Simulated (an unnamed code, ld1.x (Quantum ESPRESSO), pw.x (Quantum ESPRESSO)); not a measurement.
**Equation-of-state test of one PAW potential (Mn)**

```
Element                 : manganese
Generator               : ld1.x (Quantum ESPRESSO) 7.5
Type                    : PAW
Functional              : PBEsol
Relativity              : scalar-relativistic
Frozen core             : [Ne]
Valence charge          : 15
Reference configuration : 3s2 3p6 3d4 4s0 4p0 (charge +3)
Partial waves           : 3s (bound): rcut 1.35, rcutus 1.50 bohr; 4s (bound, empty): rcut 1.35, rcutus 1.50 bohr; 3p (bound): rcut 1.50, rcutus 1.75 bohr; 4p (bound, empty): rcut 1.50, rcutus 1.75 bohr; 3d (bound): rcut 1.45, rcutus 1.85 bohr; 3d channel at -0.85 Ry: rcut 1.45, rcutus 1.85 bohr
Local potential         : all-electron potential smoothed inside 1.85 bohr (lloc = -1)
Core correction         : Bessel-smoothed model core inside 1.25 bohr
Augmentation charge     : BESSEL, radius 1.25 bohr
```

Crystal test: fcc Mn in pw.x 7.5, no spin, 16³ k-points, Fermi–Dirac smearing 0.01 Ry, cutoffs 70/560 Ry. The reference is all-electron LAPW (unnamed code) with the same functional, mesh and smearing; V0 and B0 come from Birch–Murnaghan fits to the pressures at five volumes. Errors are pseudo minus all-electron; Δ is the rms difference of the E(V) curves that follow from these fits, minima aligned, over ±6 % about the mean V0. Mesh and smearing are coarse, so the numbers serve the comparison and aren't converged zero-temperature values; the lattice is a test structure that the element need not adopt. Spin polarisation and strong correlation are left out, which matters for this element.

| V (Å³/atom) | P all-electron (GPa) | P pseudo (GPa) |
| --- | --- | --- |
| 9.854 | 17.95 | 9.95 |
| 10.114 | 8.55 | 0.96 |
| 10.373 | 0.34 | -6.78 |
| 10.632 | -6.84 | -13.47 |
| 10.892 | -13.11 | -19.43 |

All-electron: a0 = 3.463 Å (V0 = 10.38 Å³/atom), B0 = 305.3 GPa.

Pseudopotential: mean pressure error (GPa): -7.13; a0 (Å): 3.436; a0 error (%): -0.77; B0 error (%): +4.8; Δ (meV/atom): 16.3. This is a poor potential for the solid. Atomic configuration tests: test run stopped at test 2 of 7 (negative rho), 1 before it not solved.

At the middle volume, how do free energy and pressure move when the wave cutoff is lowered (ecutrho held at 560 Ry)?

| cutoff (Ry) | shift of F (meV/atom) | shift of P (GPa) |
| --- | --- | --- |
| 32 | +1451.8 | +10.42 |
| 42 | +445.6 | -31.56 |
| 56 | +28.4 | +2.26 |

The run at the middle volume (145 k-points, 15 iterations) took about 40 s on one core of a shared host (Neoverse-V1, 32 threads, 247 GiB, load 16).
